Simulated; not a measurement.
**Energy, volume and coordination in Li3Y**

These are results of DFT PBE, scalar-relativistic, plane waves, PAW, not measurements. All cells share a 420 eV cutoff and Γ-centred k meshes spaced at most about 0.3 Å⁻¹ (about 0.25 or finer for metals, 2π included). No spin polarisation.

These are static total energies at zero pressure. Rows are sorted by volume; energies count from the lowest form computed. Coordination counts all near atoms (those within 1.25 times the shortest distance at each site; a plus sign parts nearer from farther groups).

| row | form | source | atoms | coordination | V (Å³/atom) | gap on mesh (eV) | ΔE (meV/atom) |
| --- | --- | --- | --- | --- | --- | --- | --- |
| 1 | A15 type, Pm-3n | invented | 8 | Li 2+12, Y 12 | 22.1 | 0 | 59 |
| 2 | TiAl3 (D0_22) type, I4/mmm | invented | 4 | Li 12, Y 12 | 23.1 | 0 | 75 |
| 3 | Ni3Sn (D0_19) type, P6_3/mmc | Materials Project | 8 | Li 12, Y 12 | 23.4 | 0 | ? |
| 4 | Cmcm | invented | 8 | Li 12, Y 12+2 | 23.5 | 0 | 0 |
| 5 | Cu3Au (L1_2) type, Pm-3m | invented | 4 | Li 12, Y 12 | 24.6 | 0 | 137 |

The cell of row 3:

```cif
data_structure
_symmetry_space_group_name_H-M 'P 1'
_symmetry_Int_Tables_number 1
_cell_length_a 6.5678
_cell_length_b 6.5678
_cell_length_c 5.0207
_cell_angle_alpha 90.000
_cell_angle_beta 90.000
_cell_angle_gamma 120.000
_cell_volume 187.56
loop_
_atom_site_label
_atom_site_type_symbol
_atom_site_fract_x
_atom_site_fract_y
_atom_site_fract_z
_atom_site_occupancy
Li1 Li 0.30384 0.15192 0.75000 1
Li2 Li 0.84808 0.15192 0.75000 1
Li3 Li 0.84808 0.69616 0.75000 1
Li4 Li 0.69616 0.84808 0.25000 1
Li5 Li 0.15192 0.84808 0.25000 1
Li6 Li 0.15192 0.30384 0.25000 1
Y1 Y 0.66667 0.33333 0.25000 1
Y2 Y 0.33333 0.66667 0.75000 1
```

Question: Estimate the missing energy, and say where the row ranks.

Answer: 77 meV/atom, which puts it level, within the accuracy, with row 2 and below row 5. Counting all near atoms, row 3 has Li 12, Y 12 and the lowest form (row 4) has Li 12, Y 12+2.

The lowest form is an invented cell; the lowest one relaxed from a database has the Ni3Sn (D0_19) type, space group P6_3/mmc (No. 194) and lies 77 meV/atom higher.

The k mesh leaves some 4 meV/atom of noise in the energy of each metallic cell. Even the lowest of the cells shown lies +0.10 eV/atom against the elements. Cells relaxed within their symmetry can be saddle points. Some structure types and database cells were kept out of the candidates from the start, so a known form may be missing.
